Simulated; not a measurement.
Calculated with an electronic-structure code: NaAlSi, settings compared

input.yaml:

```yaml
crystal:
  lattice:
    - [4.149034, 0.0, 0.0]
    - [0.0, 4.149034, 0.0]
    - [0.0, 0.0, 7.400307]
  atoms:
    - { symbol: Na, position: [0.25, 0.25, 0.618] }
    - { symbol: Na, position: [0.75, 0.75, 0.382] }
    - { symbol: Si, position: [0.25, 0.25, 0.217] }
    - { symbol: Si, position: [0.75, 0.75, 0.783] }
    - { symbol: Al, position: [0.75, 0.25, 0.0] }
    - { symbol: Al, position: [0.25, 0.75, 0.0] }
  symmetry: { tolerance: 0.0003 }
kpoints:
  mp_grid: { grid: [4, 4, 3], shift: [0, 0, 0] }
magnetization:
  spin_polarized: false
scf:
  occupations: { method: cold, width: 0.0477 }
hamiltonian:
  pseudopotentials: { kind: paw }
  xc: pbe
basis:
  ecutwfc: 420
output:
  forces: true
  stress: true
  eigenvalues: true
```

Run with:

```bash
dft run input.yaml --threads 1 --pin off --max-ram 2560MiB --backend cpu --events-out ev --progress --plain --runs-dir out
```

Origin of the cell: a known structure type with other elements, at an estimated volume, so it need not be a known compound.

Output of this run (shortened):

```
Pseudopotentials: kind: paw
Pseudopotential: Na, paw, valence charge 9, recommended cutoff 420 eV (normal), Na.paw
Pseudopotential: Si, paw, valence charge 4, recommended cutoff 420 eV (normal), Si.paw
Pseudopotential: Al, paw, valence charge 3, recommended cutoff 420 eV (normal), Al.paw
Functional definition: PBE
  exchange = pbe_x(kappa = kappa, mu = beta*pi^2/3)
  correlation = pbe_c(beta = beta)
Crystal: 6 atoms, lattice volume = 127.392 Å³
Basis set: ecut = 420 eV, 2481 PW (Γ), exchange–correlation on 60×60×100 points (8 copies of the dense FFT grid, shifted against one another)
Bands: 22, of which v1, the nominal top of the filled ones, is band 16 counted from 1 (15 counted from 0)
Symmetry: 16 space group operations
Space group: P4/nmm (ITA 129), of the structure as read, at distance tolerance 1.5e-3 Å
[… 7 lines left out …]
Initial density: superposition of atomic densities (neutral atoms: chi_scale 0, normalization atom), corrected by the library's trained network
Functional: x = pbe(κ = 0.804, μ = 0.219515), c = pbe(β = 0.066725)
SCF iter   1: F=—  HF=-5319.812644 eV  Δρ=1.61e-3  dr2=1.34e-2
SCF iter   2: F=—  HF=-5319.810974 eV  S|Δr|=    0.00e0  Δρ=9.33e-4  dr2=4.22e-3  defer=1
SCF iter   3: F=—  HF=-5319.810534 eV  S|Δr|=    0.00e0  Δρ=4.41e-4  dr2=4.06e-4  defer=2
SCF iter   4: F=—  HF=-5319.810416 eV  S|Δr|=    0.00e0  Δρ=9.98e-5  dr2=4.57e-5
SCF iter   5: F=—  HF=-5319.810542 eV  S|Δr|=    0.00e0  Δρ=3.54e-5  dr2=1.66e-6
SCF iter   6: F=—  HF=-5319.810542 eV  S|Δr|=    0.00e0  Δρ=7.61e-6  dr2=1.71e-7
SCF iter   7: F=-5319.810542 eV  HF=-5319.810542 eV  S|Δr|=    0.00e0  Δρ=2.23e-6  dr2=8.28e-9
SCF 1 converged in 7 iterations: F = -5319.810542 eV  dr2 = 8.28e-9
SCF converged after 7 iterations
Stability not checked: this state was not tested for a lower state beside it, because cold or Methfessel-Paxton smearing, or corrected tetrahedra, fill the levels in a way that the test cannot read (fill_not_monotonic; […]
Free energy (F): -5319.810542 eV
Harris-Foulkes:  -5319.810542 eV  (|F-HF|=7.68e-9)
Internal energy: -5319.812876 eV  (E = F + TS)
E sigma→0 (E₀):  -5319.811320 eV
Entropy (-TS):   0.002333 eV (0.389 meV/atom)
Fermi energy:    5.444087 eV
--- Per-component energies (eV) ---
  E_band       = -401.359158
  E_kinetic    = 364.371638
  E_local      = -2892.813396  (includes V_loc(G=0)·N_el)
  E_nonlocal   = 302.272161
  E_hartree    = 1082.869179
  E_xc         = -266.325869
  E_vxc        = -249.656772  (∫ρ·V_xc dr)
  E_paw        = -2485.945398  (= ΣΔE_a)
  E_vpaw       = -91.274441  (= ΣTr[D̂ρ^β])
  E_aug_tail   = -0.000059  (compensation charges beyond the density's cutoff)
  E_ewald      = -1424.241133
  E_smearing   = 0.002333  (= −TS)
  Σ components = -5319.810542   (vs F -5319.810542, Δ=0.00e0)
--- Forces (eV/Å), atoms counted from 1 ---
  atom   1  Na     0.000000     0.000000     0.382258
  atom   2  Na     0.000000     0.000000    -0.382258
  atom   3  Si     0.000000     0.000000    -0.822592
  atom   4  Si     0.000000     0.000000     0.822592
  atom   5  Al     0.000000     0.000000     0.000000
  atom   6  Al     0.000000     0.000000     0.000000
  max |Σ_I F_I| component: 1.11e-16 eV/Å
--- Stress (GPa, compression-positive) ---
       -0.704765       0.000000       0.000000
        0.000000      -0.704765       0.000000
        0.000000       0.000000      -2.789818
  P = ⅓ Tr σ = -1.3998 GPa (-13.998 kbar)
```

The same input was run again with these changes:

1. `kpoints.mp_grid.grid` [4, 4, 3] → [1, 1, 1]; `basis.ecutwfc` 420 → "58.8 Ry"
2. `scf.n_extra_bands` default → 8
3. `scf.mixing` default → { algorithm: anderson, beta: 1.5, ndim: 1, preconditioner: none }; `scf.max_iter` default → 75

```
 run            end  SCF iterations  P (GPa)  max force component (eV/Å)  gap on mesh (eV)  moment (μB)  ΔE(σ→0) (meV/atom)
base      converged               7    -1.40                       0.823              none            –                   0
   1      converged               9     7.58                       2.990                 –            –             1632.04
   2      converged               7    -1.40                       0.823              none            –                0.00
   3  input refused               0        –                           –                 –            –                   –
```

Energies are compared only where functional, datasets, charge and starting cell are the same.

Not properties of the system: run 1 (too coarse or loose: `kpoints.mp_grid.grid` = [1, 1, 1]).

Caveats of the base run: the k mesh is coarse if the cell is a metal.

The base run took 3.2 s of wall time on 1 CPU thread(s) of a shared host, from the program's own first density.
